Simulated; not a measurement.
K4BeP2: from a trial structure to a relaxed crystal

Level of theory: DFT PBE, scalar-relativistic, plane waves, PAW. Cutoff 420 eV, Γ-centred k mesh, Gaussian smearing, no spin polarisation in the final step.

K4BeP2 was placed on the sites of a reported Cu2HgI4 cell (P-42m, No. 111), with Be in place of Hg, P in place of Cu, K in place of I, at a guessed volume.

```
K Be P
1.0
     6.13731    0.00000    0.00000
     0.00000    6.13731    0.00000
     0.00000    0.00000    6.19283
K Be P
4 1 2
Cartesian
  1.5650 1.5650 1.7030
  1.5650 4.5723 4.4898
  4.5723 4.5723 1.7030
  4.5723 1.5650 4.4898
  0.0000 0.0000 0.0000
  0.0000 3.0687 3.0964
  3.0687 0.0000 3.0964
```

Cell and atoms relax at zero pressure; the relaxation can't lower the symmetry of the start. After a coarse first stage the cell is made exact in the group found at 0.06 Å.

Energies over the elements count from the elements' standard structures at the same level, with no empirical corrections.

**Question.** Describe the relaxed structure.

**Answer.** It ends in P4/mmm (No. 123). Conventional cell: a = 8.246 Å, c = 3.318 Å. K has 1 Be at 3.04 Å, 2 K at 3.32 Å and 4 P at 3.36 Å (next K at 3.95 Å); Be has 4 K at 3.04 Å and 2 Be at 3.32 Å; around P lie 2 P at 3.32 Å and 8 K at 3.36 Å.

```cif
data_structure
_symmetry_space_group_name_H-M 'P4/mmm'
_symmetry_Int_Tables_number 123
_cell_length_a 8.2464
_cell_length_b 8.2464
_cell_length_c 3.3180
_cell_angle_alpha 90.000
_cell_angle_beta 90.000
_cell_angle_gamma 90.000
_cell_volume 225.63
loop_
_atom_site_label
_atom_site_type_symbol
_atom_site_symmetry_multiplicity
_atom_site_Wyckoff_symbol
_atom_site_fract_x
_atom_site_fract_y
_atom_site_fract_z
_atom_site_occupancy
K1 K 4 j 0.26079 0.26079 0.00000 1
Be1 Be 1 a 0.00000 0.00000 0.00000 1
P1 P 2 e 0.00000 0.50000 0.50000 1
```

**Question.** What are its volume, energy, density and gap?

**Answer.** The volume per atom is 32.23 Å³ and the density is 1.67 g/cm³. The energy over the elements is 0.41 eV/atom and the gap on the 6×6×12 mesh is 0 eV (a metal).

The final run used a 6×6×12 mesh on its 7-atom cell and 0.10 eV smearing. For metals, differences of a few meV/atom aren't resolved. Symmetry constrained the relaxation, so the result can be a saddle point. The steps took roughly 10 core-minutes in all.

Hardware for the timed run behind this: one thread of Arm Neoverse V1. The host was shared with other jobs. The program was a development build.
